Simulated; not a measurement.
**A trial form of Ta4Ge3**

These are results of DFT PBE, scalar-relativistic, plane waves, PAW, not measurements. Cutoff 420 eV, Gaussian smearing, Γ-centred meshes. Cell and atoms relax first on a coarse mesh, the cell is then made exact in the group found at 0.06 to 0.08 Å, and last on a converged mesh; the steps can't lower the symmetry of their start. No spin polarisation.

This trial cell of Ta4Ge3 was written down by chemical analogy (P-6c2, No. 188). Its size is a guess.

```cif
data_structure
_symmetry_space_group_name_H-M 'P-6c2'
_symmetry_Int_Tables_number 188
_cell_length_a 7.4000
_cell_length_b 7.4000
_cell_length_c 5.0000
_cell_angle_alpha 90.000
_cell_angle_beta 90.000
_cell_angle_gamma 120.000
_cell_volume 237.12
loop_
_atom_site_label
_atom_site_type_symbol
_atom_site_symmetry_multiplicity
_atom_site_Wyckoff_symbol
_atom_site_fract_x
_atom_site_fract_y
_atom_site_fract_z
_atom_site_occupancy
Ta1 Ta 6 k 0.75000 0.75000 0.25000 1
Ta2 Ta 2 c 0.33333 0.66667 0.00000 1
Ge1 Ge 6 k 0.00000 0.61000 0.25000 1
```

Formation energies are uncorrected and refer to the elements' standard structures at the same level.

Problem. Describe the relaxed structure.

Solution. The symmetry stays P-6c2 (No. 188). The volume per atom grows by 6.1 %, from 16.9 to 18.0 Å³. The shortest distance goes from 2.50 Å (Ta–Ta) to 2.59 Å (Ta–Ta). Conventional cell: a = 7.484 Å, c = 5.186 Å. Around Ta on a site of symmetry m lie 3 Ge at 2.63–2.71 Å, 2 Ge at 2.92 Å and 8 Ta at 3.03–3.22 Å; around Ta on a site of symmetry 32 lie 2 Ta at 2.59 Å, 6 Ge at 2.80 Å and 6 Ta at 3.15 Å; Ge has 7 Ta at 2.63–2.92 Å and 2 Ge at 2.93 Å.

```
Ta Ge
1.0
     7.48429    0.00000    0.00000
    -3.74214    6.48158    0.00000
     0.00000    0.00000    5.18609
Ta Ge
8 6
Direct
  0.75941 0.77298 0.25000
  0.01358 0.24059 0.25000
  0.22702 0.98642 0.25000
  0.33333 0.66667 0.00000
  0.33333 0.66667 0.50000
  0.22702 0.24059 0.75000
  0.75941 0.98642 0.75000
  0.01358 0.77298 0.75000
  0.96495 0.57330 0.25000
  0.42670 0.39165 0.25000
  0.60835 0.03505 0.25000
  0.42670 0.03505 0.75000
  0.60835 0.57330 0.75000
  0.96495 0.39165 0.75000
```

Problem. Give its energy and gap.

Solution. The energy over the elements is −0.17 eV/atom and the gap on the 6×6×6 mesh of the 14-atom cell is 0 eV (a metal).

The last run used Gaussian smearing of 0.10 eV. Spin–orbit coupling, which can matter for Ta, is left out. A structure relaxed within its symmetry needn't be a true minimum. Another cell of the same search, in I-43d, lies 39 meV/atom lower, so this cell isn't the stable form at this level.

Time and hardware: 3 of the runs behind this (PBE cell relaxation; inputs of 14 atoms) needed 2 to 7.8 min of wall time each, on one thread of Intel Xeon at 2.7 GHz. Launch command: `dft run input.yaml --threads 1 --pin off --max-ram 2560MiB --backend cpu --events-out ev --progress --plain --runs-dir out`. The hosts were shared with other jobs. The program was a development build.
